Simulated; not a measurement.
## What a trial cell of SiB3 relaxes into

These are results of DFT PBE, scalar-relativistic, plane waves, PAW, not measurements. Cutoff 420 eV, Gaussian smearing, Γ-centred meshes. Cell and atoms relax first on a coarse mesh, the cell is then made exact in the group found at 0.06 to 0.08 Å, and last on a converged mesh; the steps can't lower the symmetry of their start. No spin polarisation.

This trial cell of SiB3 was written down by chemical analogy (R-3m, No. 166). Its size is a guess.

```cif
data_structure
_symmetry_space_group_name_H-M 'R-3m:H'
_symmetry_Int_Tables_number 166
_cell_length_a 6.0000
_cell_length_b 6.0000
_cell_length_c 14.0000
_cell_angle_alpha 90.000
_cell_angle_beta 90.000
_cell_angle_gamma 120.000
_cell_volume 436.48
loop_
_atom_site_label
_atom_site_type_symbol
_atom_site_symmetry_multiplicity
_atom_site_Wyckoff_symbol
_atom_site_fract_x
_atom_site_fract_y
_atom_site_fract_z
_atom_site_occupancy
Si1 Si 6 c 0.33333 0.66667 0.08367 1
Si2 Si 6 c 0.33333 0.66667 0.91667 1
B1 B 18 h 0.09700 0.19400 0.90300 1
B2 B 18 h 0.16300 0.83700 0.02200 1
```

Formation energies are uncorrected and refer to the elements' standard structures at the same level.

Problem. Describe the relaxed structure.

Solution. The symmetry stays R-3m (No. 166). The volume per atom grows by 1.7 %, from 9.1 to 9.2 Å³. The shortest distance goes from 1.75 Å (B–B) to 1.76 Å (B–B). The ratio c/a of the conventional cell changes by a factor of 0.89. Conventional cell: a = 6.267 Å, c = 13.054 Å. Si on its first site is surrounded by 3 B at 2.03 Å and 1 Si at 2.28 Å; Si on its second site has 6 B at 2.06–2.08 Å; around B on its first site lie 4 B at 1.76–1.83 Å and 2 Si at 2.06–2.08 Å; B on its second site has 5 B at 1.76–1.93 Å and 1 Si at 2.03 Å.

```xyz
16
Lattice="3.1334 1.8091 4.3514 -3.1334 1.8091 4.3514 0.0000 -3.6181 4.3514" Properties=species:S:1:pos:R:3 pbc="T T T"
Si    0.0000    0.0000    5.3851
Si    0.0000    0.0000    7.6692
Si    0.0000    0.0000    2.5915
Si    0.0000    0.0000   10.4627
B     0.0000   -2.0005    3.0719
B    -1.7325    1.0002    3.0719
B     1.7325    1.0002    3.0719
B    -1.6893    0.9753    4.8340
B     0.0000   -1.9507    4.8340
B     1.6893    0.9753    4.8340
B     1.7325   -1.0002    9.9823
B     0.0000    2.0005    9.9823
B    -1.7325   -1.0002    9.9823
B    -1.6893   -0.9753    8.2202
B     1.6893   -0.9753    8.2202
B     0.0000    1.9507    8.2202
```

Problem. Give its energy and gap.

Solution. The energy over the elements is +0.30 eV/atom and the gap on the 6×6×6 mesh of the 16-atom cell is 0 eV (a metal).

A positive value: parting into the elements would lower its energy.

The last run used Gaussian smearing of 0.10 eV. A later test with randomly moved atoms came back to the same energy, though modes that don't fit the test's cell weren't probed.

Cost: of two of the runs behind this (PBE cell relaxation; inputs of 16 atoms), the shorter needed 16 s of wall time and the longer 35 s, on one thread of AMD EPYC 9R45 (Zen 5). Launch command: `dft run input.yaml --threads 1 --pin off --max-ram 2560MiB --backend cpu --events-out ev --progress --plain --runs-dir out`. The hosts were shared, and the program was a development build.
